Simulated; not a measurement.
Input

```yaml
crystal:
  lattice:
    - [4.9705982281, 0.0, 0.0]
    - [0.0, 4.9705982281, 0.0]
    - [0.0, 0.0, 4.9705982281]
  atoms:
    - { symbol: Re, position: [1.0, 0.0, 0.0] }
    - { symbol: Re, position: [0.5, 0.5, 0.5] }
    - { symbol: Re, position: [0.25, 0.0, 0.5] }
    - { symbol: Re, position: [0.75, 1.0, 0.5] }
    - { symbol: Re, position: [0.5, 0.25, 1.0] }
    - { symbol: Re, position: [0.5, 0.75, 1.0] }
    - { symbol: Re, position: [0.0, 0.5, 0.25] }
    - { symbol: Re, position: [0.0, 0.5, 0.75] }
hamiltonian:
  xc: rpbe
  pseudopotentials:
    kind: paw
    paw:
      Re: "pseudopotentials/Re.paw"
basis:
  ecutwfc: 420
  fft_grid_basis: typed
kpoints:
  mp_grid: { grid: [7, 7, 7], shift: [0, 0, 0] }
magnetization:
  spin_polarized: false
scf:
  occupations: { method: fermi_dirac, width: 0.1 }
```

Terminal output

```
Engine: dft, x86_64-unknown-linux-gnu
Pseudopotentials: kind: paw
Pseudopotential: Re, paw, valence charge 15, recommended cutoff 420 eV (normal) 
Functional definition: RPBE
  parameter kappa = 0.804
  parameter beta = 0.06672455060314922
  exchange = rpbe_x(kappa = kappa, mu = beta*pi^2/3)
  correlation = pbe_c(beta = beta)
Crystal: 8 atoms, lattice volume = 122.808 Å³
Basis set: ecut = 420 eV, 2373 PW (Γ)
Bands: 72, of which v1, the nominal top of the filled ones, is band 60 counted from 1 (59 counted from 0)
Symmetry: 48 space group operations
Space group: Pm-3n (ITA 223), of the structure as read, at distance tolerance 5.0e-5 Å
k-points: 20 of 343
Non-local potential: Re, projectors of the file, l = 0: 3, l = 1: 2, l = 2: 2, l = 3: 1
PAW form: soft (Blöchl's): semilocal exchange-correlation on the pseudo side does not see the compensation charge
PAW frozen core: Re, regenerated for the run's functional, and the local potential with it (the file was generated under x = pbe(κ = 0.804, μ = 0.2195149727645171), c = pbe(β = 0.06672455060314922))
PAW one-centre angular grid: Re, 590 points (default); XC on 64 Gauss nodes
Initial density: superposition of atomic densities (neutral atoms: chi_scale 0, normalization atom), corrected by the library's trained network
Initial wavefunctions: pseudopotential atomic-orbital guess
Functional: x = rpbe, c = pbe(β = 0.06672455060314922)
SCF iter   1: F=—  HF=-87046.869728 eV  |F-HF|=—  |Δ(HF+E_count)|=         —  Δρ=8.00e-3  dr2=4.58e-2  ethr=1.77e-3  ⟨swp⟩=4.8  Hψ=4594  notcnv=0
SCF iter   2: F=—  HF=-87046.867527 eV  |F-HF|=—  |Δ(HF+E_count)|=   2.20e-3  Δρ=4.37e-3  dr2=1.31e-2  ethr=3.81e-5  ⟨swp⟩=1.9  Hψ=1765  notcnv=0
SCF iter   3: F=—  HF=-87046.866947 eV  |F-HF|=—  |Δ(HF+E_count)|=   5.80e-4  Δρ=4.43e-4  dr2=1.07e-4  ethr=1.09e-5  ⟨swp⟩=2.4  Hψ=2177  notcnv=0
SCF iter   4: F=—  HF=-87046.866982 eV  |F-HF|=—  |Δ(HF+E_count)|=   3.46e-5  Δρ=7.36e-5  dr2=7.51e-6  ethr=8.88e-8  ⟨swp⟩=2.2  Hψ=2253  notcnv=0
SCF iter   5: F=—  HF=-87046.866972 eV  |F-HF|=—  |Δ(HF+E_count)|=   9.70e-6  Δρ=1.67e-5  dr2=2.63e-7  ethr=6.26e-9  ⟨swp⟩=2.0  Hψ=1774  notcnv=0
SCF iter   6: F=-87046.866972 eV  HF=-87046.866972 eV  |F-HF|=4.19e-9  |Δ(HF+E_count)|=   3.78e-8  Δρ=2.90e-6  dr2=1.01e-8  ethr=8.33e-11  ⟨swp⟩=2.0  Hψ=2729  notcnv=0
SCF 1 converged in 6 iterations: F = -87046.866972 eV  dr2 = 1.01e-8
SCF converged after 6 iterations
Free energy (F): -87046.866972 eV
Harris-Foulkes:  -87046.866972 eV  (|F-HF|=4.19e-9)
Internal energy: -87046.594473 eV  (E = F + TS)
E sigma→0 (E₀):  -87046.730722 eV
Entropy (-TS):   -0.272499 eV (-34.062 meV/atom)
Fermi energy:    23.597598 eV
--- Per-component energies (eV) ---
  E_band       = -696.947889
  E_kinetic    = 4317.270483
  E_local      = -6403.383476  (includes V_loc(G=0)·N_el)
  E_nonlocal   = 384.053078
  E_hartree    = 2285.569921
  E_xc         = -3231.282804
  E_vxc        = -2424.940070  (∫ρ·V_xc dr)
  E_paw        = -69371.812095  (= ΣΔE_a)
  E_vpaw       = -1141.087240  (= ΣTr[D̂ρ^β])
  E_aug_tail   = -0.000596  (compensation charges beyond the density's cutoff)
  E_ewald      = -15026.863583
  E_core_change = -0.145400  (= ΣΔE_core)
  E_smearing   = -0.272499  (= −TS)
  E_closure    = 0.000000  (closes the sum)
  Σ components = -87046.866972   (vs F -87046.866972, Δ=0.00e0)
```

Command:

```sh
dft run input.yaml --threads 4 --pin off --max-ram 8192MiB --backend cpu --events-out ev --progress --plain --runs-dir out
```

On 4 threads of Intel(R) Xeon(R) Platinum 8259CL CPU @ 2.50GHz (Skylake/Cascade Lake) (shared host) this took about 1.8 s of wall time and 5.9 s of CPU time, with 0.59 GiB at the peak.
